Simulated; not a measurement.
# Forms of ZrTa3N4: one energy to predict

Level of theory: DFT PBE, scalar-relativistic, plane waves, PAW. All cells share a 420 eV cutoff and Γ-centred k meshes spaced at most about 0.3 Å⁻¹ (about 0.25 or finer for metals, 2π included). No spin polarisation.

These are static total energies at zero pressure. Rows are sorted by volume; energies count from the lowest form computed. Coordination counts N atoms around Ta and Zr (those within 1.25 times the shortest such distance or 1.15 times the sum of covalent radii).

| row | form | source | atoms | coordination | V (Å³/atom) | gap on mesh (eV) | ΔE (meV/atom) |
| --- | --- | --- | --- | --- | --- | --- | --- |
| 1 | I4/mmm | invented | 8 | Zr 6, Ta 6 | 11.1 | 0 | 119 |
| 2 | Pmmm | invented | 8 | Zr 6, Ta 6 | 11.1 | 0 | ? |
| 3 | R-3m | invented | 8 | Zr 6, Ta 6 | 11.1 | 0 | 102 |
| 4 | P-6m2 | invented | 8 | Zr 6, Ta 6 | 11.2 | 0 | 0 |
| 5 | P-6m2 | invented | 8 | Zr 6, Ta 6 | 11.3 | 0 | 19 |
| 6 | P-3m1 | invented | 8 | Zr 6, Ta 6 | 11.3 | 0 | 83 |

The cell of row 2:

```cif
data_structure
_symmetry_space_group_name_H-M 'Pmmm'
_symmetry_Int_Tables_number 47
_cell_length_a 3.1493
_cell_length_b 4.4448
_cell_length_c 6.3230
_cell_angle_alpha 90.000
_cell_angle_beta 90.000
_cell_angle_gamma 90.000
_cell_volume 88.51
loop_
_atom_site_label
_atom_site_type_symbol
_atom_site_symmetry_multiplicity
_atom_site_Wyckoff_symbol
_atom_site_fract_x
_atom_site_fract_y
_atom_site_fract_z
_atom_site_occupancy
Zr1 Zr 1 a 0.00000 0.00000 0.00000 1
Ta1 Ta 2 t 0.50000 0.50000 0.25067 1
Ta2 Ta 1 c 0.00000 0.00000 0.50000 1
N1 N 1 g 0.00000 0.50000 0.50000 1
N2 N 2 s 0.50000 0.00000 0.74190 1
N3 N 1 e 0.00000 0.50000 0.00000 1
```

Question: How far above the lowest form does the open row lie?

Answer: 112 meV/atom, which puts it above row 3 and below row 1. Counting N atoms around Ta and Zr, row 2 and the lowest form (row 4) both have Zr 6, Ta 6.

An observed structure of this formula, if there is one, may be missing.

The k mesh leaves some 4 meV/atom of noise in the energy of each metallic cell. Spin–orbit coupling, which can matter for Ta, is left out. A magnetic state wasn't ruled out in cells without spin, among them P-6m2 at 11.2 Å³/atom, P-6m2 at 11.3 Å³/atom, P-3m1, R-3m, Pmmm and others. Cells relaxed within their symmetry can be saddle points. Some structure types and database cells were kept out of the candidates from the start, so a known form may be missing.
